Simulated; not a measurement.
Input

```yaml
crystal:
  lattice:
    - [-2.1125, 2.1125, 2.1125]
    - [2.1125, -2.1125, 2.1125]
    - [2.1125, 2.1125, -2.1125]
  atoms:
    - { symbol: Na, position: [0.0, 0.0, 0.0] }
hamiltonian:
  xc: r2scan
  pseudopotentials:
    kind: paw
    paw:
      Na: "pseudopotentials/Na.paw"
basis:
  ecutwfc: 500
  fft_grid_basis: typed
kpoints:
  mp_grid: { grid: [6, 6, 6], shift: [0, 0, 0] }
magnetization:
  spin_polarized: false
scf:
  occupations: { method: fermi_dirac, width: 0.1 }
```

Terminal output

```
Engine: dft, x86_64-unknown-linux-gnu
Pseudopotentials: kind: paw
Pseudopotential: Na, paw, valence charge 9, recommended cutoff 500 eV (meta_gga) 
Functional definition: r2SCAN
  parameter k0 = 0.174
  parameter k1 = 0.065
  parameter a1 = 4.9479
  exchange = r2scan_x(k0 = k0, k1 = k1, a1 = a1)
  correlation = r2scan_c
Crystal: 1 atoms, lattice volume = 37.709 Å³
Basis set: ecut = 500 eV, 959 PW (Γ), exchange–correlation on 108×108×108 points (64 copies of the dense FFT grid, shifted against one another)
Bands: 9, of which v1, the nominal top of the filled ones, is band 5 counted from 1 (4 counted from 0)
Symmetry: 48 space group operations
Space group: Im-3m (ITA 229), of the structure as read, at distance tolerance 3.4e-5 Å
k-points: 16 of 216
Non-local potential: Na, projectors of the file, l = 0: 3, l = 1: 2, l = 2: 1
PAW form: soft (Blöchl's): semilocal exchange-correlation on the pseudo side does not see the compensation charge
PAW frozen core: Na, regenerated for the run's functional (the file was generated under x = pbe(κ = 0.804, μ = 0.2195149727645171), c = pbe(β = 0.06672455060314922))
PAW one-centre angular grid: Na, 302 points (default); XC on 339 of its mesh's 2595 points in the sphere
Initial density: superposition of atomic densities (neutral atoms: chi_scale 0, normalization atom), corrected by the library's trained network
Initial wavefunctions: pseudopotential atomic-orbital guess
Functional: x = r2scan, c = r2scan; τ floored in thin density (d = 2e-4 eV/Å³)
SCF iter   1: F=—  HF=-1488.604932 eV  |F-HF|=—  |Δ(HF+E_count)|=         —  Δρ=7.21e-3  dr2=8.70e-3  dr2_τ=1.20e-4  ethr=1.77e-3  ⟨swp⟩=4.9  Hψ=924  notcnv=0
SCF iter   2: F=—  HF=-1488.599912 eV  |F-HF|=—  |Δ(HF+E_count)|=   5.02e-3  Δρ=1.47e-3  dr2=4.13e-4  dr2_τ=2.22e-4  ethr=9.67e-5  ⟨swp⟩=2.0  Hψ=415  notcnv=0  defer=1
SCF iter   3: F=—  HF=-1488.600258 eV  |F-HF|=—  |Δ(HF+E_count)|=   3.46e-4  Δρ=4.26e-4  dr2=3.22e-5  dr2_τ=8.33e-6  ethr=4.58e-6  ⟨swp⟩=2.0  Hψ=215  notcnv=0  defer=1
SCF iter   4: F=—  HF=-1488.600320 eV  |F-HF|=—  |Δ(HF+E_count)|=   6.13e-5  Δρ=1.17e-5  dr2=4.59e-8  dr2_τ=6.31e-9  ethr=3.57e-7  ⟨swp⟩=2.5  Hψ=218  notcnv=0  defer=1
iter 5 did not close the SCF: its close was put off for the readings that it lacked (scf_convergence_deferred on its scf_iter line)
SCF iter   5: F=-1488.600320 eV  HF=-1488.600320 eV  |F-HF|=9.74e-10  |Δ(HF+E_count)|=   5.65e-9  Δρ=1.87e-6  dr2=2.80e-10  dr2_τ=2.03e-10  ethr=5.10e-10  ⟨swp⟩=2.0  Hψ=218  notcnv=0  defer=1
SCF iter   6: F=-1488.600320 eV  HF=-1488.600320 eV  |F-HF|=7.50e-12  |Δ(HF+E_count)|=   1.41e-9  Δρ=8.80e-8  dr2=1.91e-12  dr2_τ=9.45e-14  ethr=3.11e-12  ⟨swp⟩=1.0  Hψ=426  notcnv=0
SCF 1 converged in 6 iterations: F = -1488.600320 eV  dr2 = 1.91e-12
SCF converged after 6 iterations
Free energy (F): -1488.600320 eV
Harris-Foulkes:  -1488.600320 eV  (|F-HF|=7.50e-12)
Internal energy: -1488.569166 eV  (E = F + TS)
E sigma→0 (E₀):  -1488.584743 eV
Entropy (-TS):   -0.031154 eV (-31.154 meV/atom)
Fermi energy:    1.703045 eV
--- Per-component energies (eV) ---
  E_band       = -252.819351
  E_kinetic    = 120.145618
  E_local      = -1450.562306  (includes V_loc(G=0)·N_el)
  E_nonlocal   = 115.896200
  E_hartree    = 531.778666
  E_xc         = -35.719375
  E_vxc        = -53.762615  (∫ρ·V_xc dr)
  E_paw        = -267.750651  (= ΣΔE_a)
  E_vpaw       = -52.942088  (= ΣTr[D̂ρ^β])
  E_aug_tail   = -0.000001  (compensation charges beyond the density's cutoff)
  E_vtau       = 4.848476  (kinetic-family band-sum trace: ∫τ·v_τ [+ j·A + Jᵃ·Aᵃ] dr)
  E_ewald      = -502.331052
  E_core_change = -0.026267  (= ΣΔE_core)
  E_smearing   = -0.031154  (= −TS)
  E_closure    = 0.000000  (closes the sum)
  Σ components = -1488.600320   (vs F -1488.600320, Δ=0.00e0)
```

The run behind this needed 0.61 s of wall time on 4 threads (processor not recorded). The program was a development build.
